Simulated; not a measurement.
## Sn3PbS4 (P4/mmm) at 2 levels of theory

One geometry, relaxed with PBE; plane waves with PAW potentials, scalar-relativistic. No spin polarisation. Gaps are the least over mesh and band path; pressure is positive in compression.

```xyz
8
Lattice="4.1669 0.0000 0.0000 0.0000 4.1669 0.0000 0.0000 0.0000 11.7845" Properties=species:S:1:pos:R:3 pbc="T T T"
Sn    0.0000    0.0000    2.9698
Sn    2.0835    2.0835    5.8922
Sn    0.0000    0.0000    8.8147
Pb    2.0835    2.0835    0.0000
S     0.0000    0.0000    0.0000
S     2.0835    2.0835    2.9973
S     0.0000    0.0000    5.8922
S     2.0835    2.0835    8.7871
```

```
level  cutoff (eV)   k mesh  gap (eV)  pressure (GPa)
  PBE          420  10×10×4      0.04             0.0
```

Question: What comes out on the same cell with r2SCAN?

Answer:
```csv
level,cutoff (eV),k mesh,gap (eV),pressure (GPa)
r2SCAN,500,10×10×4,0,-1.0
```

Spin-orbit coupling matters for the bands of heavy elements and is left out.

Another cell of Sn3PbS4 relaxed alike, in Pm, lies 23 meV/atom lower, so this cell isn't the stable form at this level.

It was reached by relaxing an invented guess, and it needn't be the stable form of this composition.

Wall-clock times with 8 atoms in the input, where recorded: PBE single point, 4.1 min; PBE cell relaxation (2 runs), 5.2 to 6.5 min each; r2SCAN single point, 6.7 min. They ran on one thread of AMD EPYC (Zen 3). This isn't a like-for-like benchmark. The hosts were shared, and the program was a development build.
